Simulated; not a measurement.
# CdI2: a single-point run

Wanted: a converged single-point run for CdI2, and a check of what comes out. The structure is shown as the input types it. The cell is built on a prototype (CdCl2 type) and needn't be the phase found in nature.

Program: an electronic-structure code. Level of theory: density functional or hybrid calculation with the settings of its input, plane waves (as first typed). These are calculated values, not measurements.

2 further runs of the same task are left out: 2 that didn't finish.

### 1 The structure to begin with

Symmetry: R-3m, No. 166, trigonal system. The conventional cell has a = 4.251 Å, b = 4.251 Å, c = 20.679 Å, α = 90.00°, β = 90.00°, γ = 120.00°. Cd (site symmetry -3m) is surrounded by 6 I at 2.99 Å. I (site symmetry 3m) has 3 Cd at 2.99 Å as nearest neighbours.

Structure file:

```
Cd I
1.0
     2.12527    1.22703    6.89297
    -2.12527    1.22703    6.89297
     0.00000   -2.45405    6.89297
Cd I
1 2
Direct
  0.00000 0.00000 0.00000
  0.25034 0.25034 0.25034
  0.74966 0.74966 0.74966
```

### 2 The calculation

The input, input.yaml:

```yaml
crystal:
  lattice:
    - [2.1252724251, 1.2270266067, 6.89296625]
    - [-2.1252724251, 1.2270266067, 6.89296625]
    - [0.0, -2.4540532135, 6.89296625]
  atoms:
    - { symbol: Cd, position: [0.0, 0.0, 0.0] }
    - { symbol: I, position: [0.2503362988, 0.2503362988, 0.2503362988] }
    - { symbol: I, position: [0.7496637012, 0.7496637012, 0.7496637012] }
kpoints:
  mp_grid: { grid: [1, 1, 1] }
hamiltonian:
  xc: pbe
scf:
  occupations: { method: fixed }
  n_extra_bands: 4
output:
  forces: true
  stress: true
  eigenvalues: true
```

On the command line:

```
$ dft run input.yaml --threads 4 --pin off --max-ram 3686MiB --backend cpu --events-out ev --progress --plain --runs-dir out
```

What happens when this is run?

The run converged and reported no error. It gives a pressure of 21 GPa, which is large; a structure far from rest gives such values too, whatever the setting.

In the input, kpoints.mp_grid.grid is [1, 1, 1]. One k-point can't sample the Brillouin zone of so small a cell.

The test: set kpoints.mp_grid.grid to [6, 6, 6].

Of two timed runs behind this (inputs of 3 atoms), the shorter took 0.75 s of wall time and the longer 4.5 s, on 4 threads of Arm Neoverse N1. Of these: PBE single point, 4.5 s. The hosts were shared, and the program was a development build.
